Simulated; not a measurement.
Computed with DFT PBE, scalar-relativistic, plane waves, PAW. Cutoff 420 eV, Γ-centred meshes of about 0.25 Å⁻¹ or finer for metals and 0.3 Å⁻¹ for insulators (2π included), Gaussian smearing. No spin polarisation.

These are static total energies at zero pressure.

Two forms of Ga7As were relaxed alike.

A.

```
Ga As
1.0
    -3.77814    3.77814    2.75733
     3.77814   -3.77814    2.75733
     3.77814    3.77814   -2.75733
Ga As
7 1
Direct
  0.50000 0.50000 0.50000
  0.00000 0.00000 0.50000
  0.50000 0.00000 0.00000
  0.00000 0.50000 0.00000
  0.75000 0.25000 0.50000
  0.25000 0.75000 0.50000
  0.50000 0.50000 0.00000
  0.00000 0.00000 0.00000
```

B.

```
Ga As
1.0
     5.92437    0.00000    0.00000
    -2.96218    5.13065    0.00000
     0.00000    0.00000    5.05710
Ga As
7 1
Cartesian
  2.9622 0.0049 0.0000
  4.4390 2.5629 0.0000
  1.4853 2.5629 0.0000
  -1.4956 4.2839 2.5286
  1.4956 4.2839 2.5286
  0.0000 1.6935 2.5286
  2.9622 1.7102 2.5286
  0.0000 0.0000 0.0000
```

Problem. Which would you expect to be lower, and how large is the difference?

Solution. B is lower, by 19 meV/atom. A has space group I4/mmm (No. 139), 19.7 Å³/atom and no gap on its mesh; B has Ga and As ordered on hcp sites, space group P-6m2 (No. 187), 19.2 Å³/atom and no gap. Counting Ga atoms around As (those within 1.25 times the shortest such distance or 1.15 times the sum of covalent radii, 1.27 where that leaves under three; a plus sign parts nearer from farther groups; the shortest distance is added where it exceeds 1.18 times the sum of covalent radii), A has As 2+8 and B has As 12 from 3.0 Å. Even the lower one lies +0.05 eV/atom against the reference forms of the elements (uncorrected), so neither is stable at this level. In A, around Ga on a site of symmetry 2/m lie 4 Ga at 2.67–2.76 Å, 2 As at 3.01 Å and 2 Ga at 3.01 Å; Ga on a site of symmetry -4m2 has 6 Ga at 2.67–2.76 Å; around As lie 2 Ga at 2.76 Å and 8 Ga at 3.01 Å; 1 more site not described. In B, Ga on a site of symmetry mm2 is surrounded by 10 Ga at 2.95–3.06 Å and 2 As at 2.96 Å; around Ga on a second site of symmetry mm2 lie 10 Ga at 2.93–3.06 Å and 2 As at 3.04 Å; around As lie 12 Ga at 2.96–3.04 Å; 1 more site not described. Both come from trial cells of a structure search, whose lowest cell (Fm-3m, 19.2 Å³/atom) lies 13 meV/atom below the lower of the two.

For metals, differences of a few meV/atom aren't resolved. Cells relaxed within their symmetry can be saddle points. Some candidate types were left out of the draw beforehand, so a known form may be missing.

Time and hardware: 3 of the runs behind this (PBE cell relaxation; inputs of 8 atoms) needed 50 s to 4.7 min of wall time each, on one thread of Arm Neoverse V2. Launch command: `dft run input.yaml --threads 1 --pin off --max-ram 2560MiB --backend cpu --events-out ev --progress --plain --runs-dir out`. The hosts were shared, and the program was a development build.
